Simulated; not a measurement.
Several occupations of a hcp lattice at one composition, 8 Al, 8 Cu. Sites, in fractions of the cell 2.740 -4.746 0.000; 2.740 4.746 0.000; 0.000 0.000 8.768 Å:

| cell | sites |
| --- | --- |
| all | Al (0.17 0.33 0.38), Al (0.83 0.67 0.12), Cu (0.33 0.67 0.62), Cu (0.83 0.17 0.12) |
| 1 | Al (0.17 0.33 0.88), Al (0.33 0.17 0.12), Al (0.33 0.67 0.12), Al (0.67 0.33 0.88), Al (0.67 0.83 0.88), Al (0.83 0.17 0.62), Cu (0.17 0.83 0.38), Cu (0.17 0.83 0.88), Cu (0.33 0.17 0.62), Cu (0.67 0.33 0.38), Cu (0.67 0.83 0.38), Cu (0.83 0.67 0.62) |
| 2 | Al (0.17 0.33 0.88), Al (0.33 0.17 0.12), Al (0.33 0.17 0.62), Al (0.67 0.33 0.88), Al (0.67 0.83 0.38), Al (0.83 0.67 0.62), Cu (0.17 0.83 0.38), Cu (0.17 0.83 0.88), Cu (0.33 0.67 0.12), Cu (0.67 0.33 0.38), Cu (0.67 0.83 0.88), Cu (0.83 0.17 0.62) |
| 3 | Al (0.17 0.83 0.38), Al (0.17 0.83 0.88), Al (0.33 0.67 0.12), Al (0.67 0.33 0.38), Al (0.67 0.83 0.38), Al (0.67 0.83 0.88), Cu (0.17 0.33 0.88), Cu (0.33 0.17 0.12), Cu (0.33 0.17 0.62), Cu (0.67 0.33 0.88), Cu (0.83 0.17 0.62), Cu (0.83 0.67 0.62) |

Each was relaxed without symmetry on coarser meshes and computed once more. Computed with DFT PBE, scalar-relativistic, plane waves, PAW.

Cutoff 420 eV; k points 7×7×4 on the computed 16-atom cell (Γ-centred); Gaussian smearing, width 0.10 eV; no spin polarisation.

Warren–Cowley parameters of the first shell of the sublattice with most elements (negative: unlike neighbours preferred):
```json
{"cell": "1", "Al-Cu": "0.00"}
{"cell": "2", "Al-Cu": "-0.25"}
{"cell": "3", "Al-Cu": "0.08"}
```

Forces of up to 0.08 eV/Å remain on the final mesh.

Problem. Which occupation is lowest in energy, and by how much?

Solution. Cell 2.
| cell | E − E(lowest) (meV/atom) | V (Å³/atom) |
| --- | --- | --- |
| 2 | 0.0 | 13.52 |
| 3 | 66.7 | 13.74 |
| 1 | 70.8 | 13.70 |

The final mesh leaves forces up to 0.08 eV/Å and stresses up to 1.2 GPa: the relaxation ran on a coarser mesh, so the cell's shape, its bonds and its energy belong partly to that mesh.

Cost: 6 runs of about 42 core-minutes in all (earlier runs that led there not counted), on Intel Xeon Processor @ 2.50GHz (Skylake/Cascade Lake) (shared hosts).